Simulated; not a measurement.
Computed with DFT PBE, scalar-relativistic, plane waves, PAW. All cells share a 420 eV cutoff and Γ-centred k meshes spaced at most about 0.3 Å⁻¹ (about 0.25 or finer for metals, 2π included). No spin polarisation.

All energies are static (0 K, no zero-point motion).

Two relaxed structures of Ta2Ru3:

A.

```
CELL_PARAMETERS angstrom
1.40149 0.80915 11.54065
-1.40149 0.80915 11.54065
0.00000 -1.61830 11.54065
ATOMIC_POSITIONS crystal
Ta 0.20438 0.20438 0.20438
Ta 0.79562 0.79562 0.79562
Ru 0.39530 0.39530 0.39530
Ru 0.00000 0.00000 0.00000
Ru 0.60470 0.60470 0.60470
```

B.

```
CELL_PARAMETERS angstrom
2.79776 0.00000 0.00000
-1.39888 2.42293 0.00000
0.00000 0.00000 23.10693
ATOMIC_POSITIONS crystal
Ta 0.00000 0.00000 0.00000
Ta 0.33333 0.66667 0.11379
Ta 0.33333 0.66667 0.50000
Ta 0.33333 0.66667 0.88621
Ru 0.00000 0.00000 0.21658
Ru 0.00000 0.00000 0.39755
Ru 0.00000 0.00000 0.60245
Ru 0.00000 0.00000 0.78342
Ru 0.33333 0.66667 0.30719
Ru 0.33333 0.66667 0.69281
```

Question: Which is lower in energy, and by how much?

Answer: B is lower, by 64 meV/atom. A has Ta and Ru ordered on fcc sites, space group R-3m (No. 166), 15.7 Å³/atom and no gap on its mesh; B has Ta and Ru ordered on hcp sites, space group P-6m2 (No. 187), 15.7 Å³/atom and no gap. Counting all near atoms (those within 1.25 times the shortest distance at each site; a plus sign parts nearer from farther groups; a slash parts the counts of unlike sites), A has Ta 12, Ru 12 and B has Ta 12/6+6, Ru 12. Even the lower one lies +0.10 eV/atom against the reference forms of the elements (uncorrected), so neither is stable at this level. In A, Ta is surrounded by 6 Ta at 2.80 Å, 3 Ru at 2.83 Å and 3 Ta at 3.07 Å; Ru on a site of symmetry 3m has 9 Ru at 2.69–2.80 Å and 3 Ta at 2.83 Å; Ru on a site of symmetry -3m is surrounded by 12 Ru at 2.69–2.80 Å. In B, Ta on a site of symmetry -6m2 is surrounded by 6 Ta at 2.80 Å and 6 Ta at 3.09 Å; around Ta on a site of symmetry 3m lie 6 Ta at 2.80 Å, 3 Ru at 2.87 Å and 3 Ta at 3.09 Å; Ru on its first site is surrounded by 9 Ru at 2.64–2.80 Å and 3 Ta at 2.87 Å; 3 more sites not described. Both come from invented guesses.

These runs have no spin–orbit coupling, which can matter for Ta. Cells relaxed within their symmetry can be saddle points.
